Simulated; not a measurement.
## Relaxing vanadium (simple cubic)

These are results of DFT, PBE, plane waves (420 eV) with PAW, scalar-relativistic, not measurements.

k-point mesh 13×13×13, Fermi-Dirac smearing 0.1 eV, no spin polarisation. Cell and atoms relax.

Starting structure:

```yaml
crystal:
  lattice:
    - [2.46252, 0.00000, 0.00000]
    - [0.00000, 2.46252, 0.00000]
    - [0.00000, 0.00000, 2.46252]
  atoms:
    - { symbol: V, position: [0.00000, 0.00000, 0.00000] }
```

Task: The pressure at the start is -2.5 GPa. By how much does the volume change?

Result: From 14.93 to 14.65 Å³ per atom, -1.9 %. The final cell has a = 2.447 Å.

Task: How much energy does the relaxation gain?

Result: 2.2 meV per atom.

Path of the relaxation (the plane waves are chosen anew near the end, which can shift the energy a little):

```
step  E − E(final) (meV/atom)  V (Å³/atom)  P (GPa)  max force (eV/Å)
   0                     2.18       14.933    -2.47             0.000
   1                     0.02       14.720    -0.62             0.000
   2                    -0.14       14.651     0.02             0.000
   3                     0.00       14.651     0.02             0.000
```

Run time: the PBE relaxation behind this took 8.3 s (wall time) on one thread (processor not recorded). The program was a development build.
